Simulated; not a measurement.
Ta-Hf mixtures, a scan of ordered alloys across composition

With the Python package of the program (0.2.0).

Run as a notebook:

In [1]:
```python
from collections import Counter
import csv
import warnings

import dft as az
import numpy as np
```

In [2]:
```python
KSPACING = 0.16
SMEARING = 'gaussian'
SIGMA = 0.05


def bcc(first, a):
    return (
        az.Lattice.bcc(a)
        .space_group(229)
        .atom(first, (0, 0, 0))
        .primitive()
    )
```

In [3]:
```python
A_FIRST, A_LAST = 3.3, 3.55
```

In [4]:
```python
def compute(name, crystal):
    calc = (
        crystal.calculation()
        .functional(az.Functional.PBESOL)
        .basis(19 * az.Ha)
        .kpoints(spacing=KSPACING)
        .occupations(SMEARING, width=SIGMA)
        .band_table()
    )
    calc = calc.relax(force_tolerance=0.01, max_steps=60, cell=True)
    return calc.run(threads=1, backend='cpu')
```

In [5]:
```python
def relaxed_twice(name, crystal):
    # the second pass draws mesh and plane waves anew for the relaxed cell
    first = compute(name, crystal)
    again = az.Crystal(lattice=az.Lattice.of(first.lattice.cell_ang))
    for site in first.report['lattice']['sites']:
        again = again.atom(site['symbol'], site['position_frac'])
    return compute(name, again)
```

In [6]:
```python
def volume_per_atom(outcome):
    return abs(np.linalg.det(outcome.lattice.cell_ang)) / len(outcome.lattice.sites)
```

In [7]:
```python
def counts(outcome):
    return Counter(site.symbol for site in outcome.lattice.sites)

warnings.simplefilter('ignore', az.DeckWarning)
```

In [8]:
```python
# ordered cells: the first k mixed sites take the second element
phases = {}
for k in range(2 + 1):
    a = A_FIRST + (A_LAST - A_FIRST) * k / 2
    cell = bcc('Ta', a).conventional().resolved()
    sites = [site.position for site in cell.sites if site.symbol == 'Ta']
    for position in sites[:k]:
        cell = cell.substitution('Hf', at=position, replaces='Ta')
    phases[f'Ta{2 - k}Hf{k}'] = cell.resolved()
```

In [9]:
```python
done = {}
for name, crystal in phases.items():
    done[name] = relaxed_twice(name, crystal)
    print(f'{name}: {done[name].report["energy_sigma0_ev"]:.4f} eV, {len(done[name].lattice.sites)} atoms')
```
```text
Ta2Hf0: -19612.9985 eV, 2 atoms
Ta1Hf1: -25404.1477 eV, 2 atoms
Ta0Hf2: -31195.7191 eV, 2 atoms
```

In [10]:
```python
# x is the share of the second element on the mixed sites; both end members stand on this same lattice
x = {name: counts(o)['Hf'] / (counts(o)['Ta'] + counts(o)['Hf']) for name, o in done.items()}
first, last = min(x, key=x.get), max(x, key=x.get)
energy = {name: o.report['energy_sigma0_ev'] / len(o.lattice.sites) for name, o in done.items()}
volume = {name: volume_per_atom(o) for name, o in done.items()}
rows = []
for name in sorted(done, key=x.get):
    line = lambda table: (1 - x[name]) * table[first] + x[name] * table[last]
    rows.append((name, x[name], 1000 * (energy[name] - line(energy)), volume[name], 100 * (volume[name] / line(volume) - 1)))
with open('alloy.csv', 'w', newline='') as handle:
    writer = csv.writer(handle)
    writer.writerow(['cell', 'x(Hf)', 'E_mix (meV/atom)', 'V (A^3/atom)', 'excess V (%)'])
    writer.writerows([round(v, 4) if isinstance(v, float) else v for v in row] for row in rows)
print(open('alloy.csv').read())
```
```text
cell,x(Hf),E_mix (meV/atom),V (A^3/atom),excess V (%)
Ta2Hf0,0.0,0.0,17.6333,0.0
Ta1Hf1,0.5,105.5485,19.254,-1.1021
Ta0Hf2,1.0,0.0,21.3038,0.0
```

Mixing energies: +106 meV an atom at x(Ta) = 0.50 (volume -1.1 % off the straight line). All are positive, so the end members on this lattice are favoured over these cells.

Notes:
- Absolute energies stand on the zero of these potentials, so only differences at equal settings mean something.
- The meshes are coarse for the metals among these phases, whose energies can be off by up to 40 meV an atom.
- Spin-orbit coupling, which matters for elements this heavy, is left out.
- These are small ordered cells, with both end members on the same lattice, which need not be their own; they aren't random solutions. Differences under about 40 meV an atom lie within the error of mesh and functional.
- The cells are prototypes set up for this calculation and needn't exist.
- It ran for 120 s on 1 thread of Arm Neoverse V2, with other jobs on the host, peak memory 0.53 GiB.
